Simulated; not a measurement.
A relaxed cell of Sb is given with its symmetry left out. The cell was found from a structure generator's guess, not taken from experiment.

Computed with DFT PBE, scalar-relativistic, plane waves, PAW. Cutoff 420 eV, Γ-centred mesh, Gaussian smearing, no spin polarisation.

```
Sb
1.0
     7.91677    0.00000    0.00000
     0.00000    7.91677    0.00000
     0.00000    0.00000    3.13915
Sb
6
Cartesian
  1.0307 2.9277 0.0000
  2.9277 6.8861 0.0000
  6.8861 4.9890 0.0000
  4.9890 1.0307 0.0000
  0.0000 0.0000 0.0000
  3.9584 3.9584 0.0000
```

Energies count from the standard state of Sb at the same level.

(1) Find its symmetry and describe it.

(2) How far does it lie from the standard state of Sb?

(3) Is it a metal?

(4) From what recipe could a structure generator have reached it?

Answers

(1) P4/mbm (No. 127). Conventional cell: a = 7.917 Å, c = 3.139 Å. Sb on a site of symmetry m2m has 1 Sb at 2.92 Å and 4 Sb at 3.10–3.14 Å; Sb on a site of symmetry 4/m has 6 Sb at 3.10–3.14 Å.

(2) +0.12 eV/atom. It lies above the standard state, so it could only be metastable.

(3) Yes, bands cross the Fermi level on the 6×6×12 mesh.

(4) One such recipe: 4-, 6-connected net of one element (P4/mbm, No. 127). Other recipes can lead to the same cell.

The last run used a 6×6×12 mesh (in the run's order of axes) for its 6-atom cell and Gaussian smearing of 0.10 eV. These runs have no spin–orbit coupling, which can matter for Sb. Symmetry constrained the relaxation, so the result can be a saddle point. Another cell of Sb relaxed alike, in Pm-3m, lies 74 meV/atom lower, so this cell isn't the stable form at this level.

Wall time of the runs, where recorded: PBE single point (6 atoms), 7.9 s; PBE cell relaxation (3 runs), 70 s to 4.2 min each. They ran on one thread of Arm Neoverse V1. Launch command: `dft run input.yaml --threads 1 --pin off --max-ram 2560MiB --backend cpu --events-out ev --progress --plain --runs-dir out`. This isn't a like-for-like benchmark. The hosts were shared with other jobs. The program was a development build.
